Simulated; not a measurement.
**Photoemission of a AlN sheet with a substitutional Ni in every 8 sites**

Aim: core-level components, unfolded bands and work function of a AlN sheet with a substitutional Ni in every 8 sites.

Main program and level: unnamed code; DFT, PBEsol, plane-wave PAW, default files, scalar-relativistic, in the first sound run; inputs show where later runs differ.

Report form: the programs' logs are mostly left out.

### Step 1. Set-up

The cell holds 2 atoms: 1 Al and 1 N. Cell: a = 3.126 Å, b = 3.126 Å, c = 16.000 Å, α = 90.0°, β = 90.0°, γ = 120.0°. It derives from AlN. Vacuum lies along c.

### Step 2. The plain sheet

The plain sheet, as typed and not relaxed, is the reference.

File input.yaml:

```yaml
crystal:
  lattice:
    - [3.126, 0.0, 0.0]
    - [-1.563, 2.7071954122, 0.0]
    - [0.0, 0.0, 16.0]
  atoms:
    - { symbol: Al, position: [0.3333333333, 0.6666666667, 0.5] }
    - { symbol: "N", position: [0.6666666667, 0.3333333333, 0.5] }
kpoints:
  mp_grid: { grid: [24, 24, 1] }
  band_path:
    path:
      - [0.3333333333333, 0.3333333333333, 0.0]
      - [0.0, 0.0, 0.0]
      - [0.5, 0.0, 0.0]
      - [0.3333333333333, 0.3333333333333, 0.0]
    npoints: 20
scf:
  occupations: { method: fermi_dirac, width: 0.03 }
  n_extra_bands: 8
hamiltonian:
  xc: pbesol
  pseudopotentials: { kind: paw }
output:
  forces: true
  write_potential: true
  volumetric_format: []
  efg: { contact_densities: true }
  dos:
    projected: true
    de: 0.05
    e_range: [-30, 12]
    method: { smearing: { sigma: 0.1, scheme: gaussian } }
  fatbands: true
```

Command:

```
> dft run input.yaml --threads 4 --pin off --max-ram 6144MiB --backend cpu --events-out ev --progress --plain --runs-dir out
```

Run time: 5.7 s. Hardware: 4 threads of Arm Neoverse V2, shared host; peak memory 0.5 GiB; 20 s of CPU time.

Numbers from this step:

| Quantity | Value |
| --- | --- |
| free energy | -904.7597 eV |
| Fermi energy | -1.998 eV |
| symmetry operations | 12 |
| gap on the k-mesh | 2.945 eV |
| zero of energy | valence-band maximum |
| share of occupied states in no projected shell | 0.0091 of the occupied states in the window |
| gap on the path | 2.945 eV |
| least direct gap on the path | 3.654 eV |
| valence top on path | 0 eV |
| ionisation potential, upper face | 5.416 eV |
| upper vacuum level less the lowest empty level (Kohn–Sham affinity) | 2.471 eV |
| ionisation potential, lower face | 5.416 eV |

Electronic bands along the path, in eV, zero at the valence-band maximum; v1 is the highest filled band, c1 the lowest empty one:

```tsv
point	v3	v2	v1	c1	c2	c3
K	-3.84	-3.64	0.00	6.00	8.09	8.24
halfway	-3.27	-1.53	-1.23	5.05	5.90	7.20
Γ	-2.27	-0.71	-0.71	2.94	5.06	5.43
halfway	-3.01	-1.47	-1.10	4.57	5.79	6.75
M	-4.86	-1.45	-0.29	5.28	6.09	8.33
halfway	-4.57	-2.36	-0.17	5.57	7.11	8.55
K	-3.84	-3.64	0.00	6.00	8.09	8.24
```

Of the projections kept (Al1, N2, not projected), the largest for each band there; the rest of the weight can lie on other orbitals:

```tsv
point	v3	v2	v1	c1	c2	c3
K	N2 0.71	N2 0.66	N2 0.97	Al1 0.99	Al1 0.56	not projected 1.00
Γ	N2 0.58	N2 0.95	N2 0.95	Al1 0.50	not projected 0.48	not projected 0.95
M	N2 0.68	N2 0.83	N2 0.92	Al1 0.87	Al1 0.67	Al1 0.41
K	N2 0.71	N2 0.66	N2 0.97	Al1 0.99	Al1 0.56	not projected 1.00
```

This run's widths, added to any smearing of the DOS itself: Gaussian 0.35 eV, Lorentzian 0.05 eV plus 0.03 an eV of depth. The intensity by binding energy, zero at the valence-band maximum; values in % of the maximum within 13 eV:

```tsv
binding energy (eV)	60 eV	1486.7 eV	9251.7 eV
-1	0.805	0.143	0.133
0	39.2	1.97	0.426
1	88.9	6.20	2.53
2	62.3	9.02	8.27
3	28.8	8.56	10.6
4	42.2	16.1	22.6
5	12.3	4.83	7.18
6	0.955	0.533	0.657
7	0.513	0.460	0.510
8	0.437	0.581	0.614
9	0.518	0.900	0.930
10	0.855	1.74	1.77
11	2.36	5.16	5.20
12	30.4	67.5	66.9
13	26.7	62.2	65.6
14	4.65	11.2	12.3
15	1.00	2.28	2.42
```

From the valence-band maximum. Table of planar mean, electrostatic potential by z:

z (Å), planar mean, electrostatic potential (eV) and a bar from the least value:
```
     0.00        5.4 ##############################
     0.44        5.4 ##############################
     0.89        5.4 ##############################
     1.33        5.4 ##############################
     1.78        5.4 ##############################
     2.07        5.4 ##############################
     2.52        5.4 ##############################
     2.96        5.4 ##############################
     3.41        5.4 ##############################
     3.85        5.4 ##############################
     4.30        5.4 ##############################
     4.74        5.4 ##############################
     5.19        5.4 ##############################
     5.63        5.4 ##############################
     5.93        5.3 ##############################
     6.37        4.9 #############################
     6.81        3.7 ###########################
     7.26       -0.5 ###################
     7.70       -8.7 ###
     8.15      -10.5 
     8.59       -3.2 ##############
     9.04        2.8 #########################
     9.48        4.7 #############################
     9.93        5.2 ##############################
    10.22        5.3 ##############################
    10.67        5.4 ##############################
    11.11        5.4 ##############################
    11.56        5.4 ##############################
    12.00        5.4 ##############################
    12.44        5.4 ##############################
    12.89        5.4 ##############################
    13.33        5.4 ##############################
    13.78        5.4 ##############################
    14.07        5.4 ##############################
    14.52        5.4 ##############################
    14.96        5.4 ##############################
    15.41        5.4 ##############################
    15.85        5.4 ##############################
```

The spectra weight each projected shell by its atomic cross section (Dirac–Hartree–Slater) and angular factor, for linear light with the analyser at 0° from the polarisation. Broadening, on top of any smearing of the DOS itself: a Gaussian of 0.35 eV and a Lorentzian of 0.05 eV plus 0.03 times the binding energy (full widths), Fermi edge at 20 K. Each atom is damped by exp[−depth/(λ cos θ)], θ = 0° from the normal, λ from the universal curve. Curves are cut 10 eV under the photon energy, above any shell that the free atom's threshold puts out of reach, or at the lower edge of the window: 15.4 eV at 60 eV, 15.4 eV at 1486.7 eV and 15.4 eV at 9251.7 eV. Dipole terms alone, which is rough above 3 keV; no background, satellites or final-state effects.

How the area divides among the shells (%):

```tsv
shell	60 eV	1486.7 eV	9251.7 eV
Al 3s	2.0	18.1	30.5
Al 3p	2.7	2.9	0.6
N 2s	19.0	73.5	68.3
N 2p	76.4	5.6	0.6
```

Cross sections used, in Mb an electron:

```tsv
shell	60 eV	1486.7 eV	9251.7 eV
Al 3s	0.11	3.5e-4	2.9e-6
Al 3p	0.084	4.0e-5	5.9e-8
N 2s	0.42	5.8e-4	2.6e-6
N 2p	0.61	2.8e-5	2.1e-8
```

### Step 3. Relaxation

System of this step: Al4NiN3. The cell holds 8 atoms: 1 Ni, 4 Al and 3 N. Cell: a = 6.252 Å, b = 6.252 Å, c = 14.602 Å, α = 90.0°, β = 90.0°, γ = 120.0°. It derives from AlN. How the cell was made: modified sheet; atom substituted; group: Ni. Vacuum lies along c.

Levels and vacuum steps follow bond lengths, so the atoms are relaxed first. A dipole correction cancels the field between unlike faces.

File input.yaml:

```yaml
crystal:
  lattice:
    - [6.252, 0.0, 0.0]
    - [-3.126, 5.4143908245, 0.0]
    - [0.0, 0.0, 14.6017260665]
  atoms:
    - { symbol: Ni, position: [0.334800246, 0.168081082, 0.520604621], spin: 1.0 }
    - { symbol: Al, position: [0.16486085, 0.332849297, 0.482756535], spin: 0.3 }
    - { symbol: Al, position: [0.667572783, 0.833985431, 0.482666034] }
    - { symbol: "N", position: [0.336084606, 0.661359572, 0.482179286] }
    - { symbol: Al, position: [0.165974456, 0.828786015, 0.481042086], spin: 0.3 }
    - { symbol: "N", position: [0.832247651, 0.667719941, 0.480934371] }
    - { symbol: "N", position: [0.831321948, 0.164226928, 0.480373246] }
    - { symbol: Al, position: [0.665376716, 0.333745101, 0.479395379], spin: 0.3 }
magnetization:
  spin_polarized: true
kpoints:
  mp_grid: { grid: [6, 6, 1] }
scf:
  occupations: { method: fermi_dirac, width: 0.03 }
  n_extra_bands: 8
hamiltonian:
  xc: pbesol
  pseudopotentials: { kind: paw }
output:
  forces: true
  write_potential: true
  volumetric_format: []
efield:
  axis: 3
  dipole_correction: true
relax:
  f_tol: 0.03
  max_steps: 45
```

It took 4.1 min on 4 threads; peak memory 1.1 GiB.

Relaxation path:

```tsv
step	energy less that of the first step (eV)	largest force component (eV/Å)
1	0.0000	6.1069
2	-1.6716	3.8856
3	-2.3833	2.2143
4	-2.7895	1.0126
5	-2.9996	0.2189
6	-3.0087	0.0557
7	-3.0091	0.0319
8	-3.0096	0.0264
9	-3.0078	0.0900
10	-3.0098	0.0225
11	-3.0100	0.0148
```

Relaxation step 9 was tried and not accepted.

The atoms that moved most (Å):

```tsv
atom	dx	dy	dz	length
Ni1	0.020	-0.020	0.813	0.814
N6	0.014	-0.013	-0.242	0.242
Al3	0.003	-0.013	-0.186	0.187
N4	-0.026	0.025	-0.179	0.183
N7	0.009	0.001	-0.171	0.172
Al2	-0.014	0.011	0.069	0.071
Al8	0.002	-0.017	-0.055	0.057
Al5	-0.008	0.026	-0.049	0.057
```

Numbers from this step:

- free energy: -9040.1128 eV
- energy at zero smearing: -9040.1113 eV
- smearing term TS: 0.003075 eV
- Fermi energy: -1.150 eV
- gap by band count: 0.05703 eV
- magnetization: 1.0000 μB
- absolute magnetization: 1.073 μB
- site moments: 0.2168, 0.005945, 2.01e-4, 0.01224, 0.008897, 0.009705, 0.01272, 0.01010 μB
- symmetry operations: 1
- work function, upper face: 3.724 eV
- work function, lower face: 3.703 eV

The relaxation ends 376 meV an atom lower, with a largest force component of 0.015 eV/Å.

(Continued in part 2 of 3.)

[Logs are printed without paths, hosts, clocks, repeated set-up lines and the standing remarks that a program may print on its own settings, such as how far it seeks lower states.]

[Hosts, paths, dates, database ids (printed as entryN), source tags and the programs' standing remarks are cut or masked in the printed files.]

[Maps of the electrostatic potential energy from the program leave out the sawtooth potential of an applied field or a dipole correction, so their vacuum need not be flat; work functions include it.]
